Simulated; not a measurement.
TiP:

```
Ti P
1.0
     0.00000    2.77530    2.77530
     2.77530    0.00000    2.77530
     2.77530    2.77530    0.00000
Ti P
1 1
Direct
  0.50000 0.50000 0.50000
  0.25000 0.25000 0.25000
```

The cell was built by a generator and needn't be a form met in nature.

Base run:

- Program: an electronic-structure code
- Functional: LDA
- Potentials or basis: built-in PAW
- Cutoff: 420 eV (not typed: the program's choice for these potentials)
- k mesh: 8 × 8 × 8
- Occupations: fermi-dirac, width 0.05 eV
- Spin: no spin polarisation
- Hubbard terms: Ti d U = 3 eV

Its results: band gap on the k mesh none (metal or under the smearing width); pressure -2.5 GPa.

Problem. After a change of settings the same cell gave: band gap on the k mesh none (metal or under the smearing width); pressure -0.5 GPa. Which change was it?
A. hubbard terms from Ti d U = 3 eV to none; hubbard projectors from ortho-atomic (the default) to none
B. hubbard terms from Ti d U = 3 eV to Ti d U = 1 eV
C. hubbard terms from Ti d U = 3 eV to Ti d U = 5 eV

Solution. C.

Caveats: U without spin polarisation on a metal has little footing; the PAW data sets come from PBE, with cores solved anew for the run's functional, which leaves a small shift of forces and pressure; the U is typed as a test and isn't derived for this compound.

Wall time of the runs with 2 atoms in the input: LDA+U band structure (7 runs), 1.1 to 1.4 s each; LDA band structure, 1.2 s. They ran on 2 threads of AMD EPYC 9R45 (Zen 5). Each time covers all that its run computed. The hosts were shared, so the times are rough. The program was a development build.
